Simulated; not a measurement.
All numbers below come from DFT PBE, scalar-relativistic, plane waves, PAW. All cells share a 420 eV cutoff and Γ-centred k meshes spaced about 0.3 Å⁻¹ or finer (0.25 for metals, 2π included). No spin polarisation.

A search for Mg2Zn3O relaxed 27 candidates briefly (structure types from databases with the species swapped, cells proposed by chemical analogy and random cells on Wyckoff sites, of up to 12 atoms) and refined the best few, then tested the leader with random kicks and phonons.

The zero of energy is the elements' standard structures at the same level (O₂ as a molecule); no fitted shifts are applied.

**Question.** What is the best cell found for Mg2Zn3O?

**Answer.** Space group P-3m1 (No. 164), trigonal, a = 3.020 Å, c = 11.138 Å. Mg has 3 O at 2.14 Å, 3 Zn at 2.84 Å and 9 Mg at 3.02–3.04 Å; Zn on a site of symmetry 3m is surrounded by 3 Zn at 2.71 Å, 3 Mg at 2.84 Å and 6 Zn at 3.02 Å; Zn on a site of symmetry -3m is surrounded by 6 Zn at 2.71 Å and 6 Zn at 3.02 Å; around O lie 6 Mg at 2.14 Å. It came from a cell proposed by chemical analogy (P-3m1). The next of the refined candidates lies 13 meV/atom higher, a margin that mesh noise or the functional's error could turn. Its energy over the elements is −0.79 eV/atom, and it has no gap on the mesh. Its phonons show no imaginary mode on the q points computed.

```xyz
6
Lattice="3.0200 0.0000 0.0000 -1.5100 2.6154 0.0000 0.0000 0.0000 11.1382" Properties=species:S:1:pos:R:3 pbc="T T T"
Mg    1.5100    0.8718    9.8917
Mg    0.0000    1.7436    1.2466
Zn    0.0000    1.7436    7.6495
Zn    0.0000    0.0000    5.5691
Zn    1.5100    0.8718    3.4887
O     0.0000    0.0000    0.0000
```

It is the lowest that this search found, not a proven ground state; larger cells weren't tried, and a mixture of other phases may lie lower. The runs of the search kept here took about 84 CPU minutes on Intel(R) Xeon(R) 6975P-C (Granite Rapids), a shared host. Some candidate types were left out of the draw beforehand, so a known form may be missing.

The cell is best read as an oxide layer joined to a metal slab: oxygen sits between two Mg sheets, and the Zn forms three adjacent layers with no Zn–O bonds. Mg is the more electropositive metal and binds oxygen more strongly, so it takes the oxide role. One oxide ion cannot take up all the valence electrons of the metals, and the remainder probably occupy delocalised Mg–Zn states, in keeping with the missing gap.

The shared lattice strains the Zn. Its contacts are 3.02 Å within the layers but 2.71 Å between them, the reverse of the order in elemental Zn, which suggests that in-plane stretching is offset by contraction along the stacking axis.

The negative energy over the elements mainly reflects Mg–O bonding and is weak evidence for a ternary compound. Given the large heat of formation of MgO, −0.79 eV/atom is probably not enough to prevent decomposition into MgO, MgZn₂ and Zn.
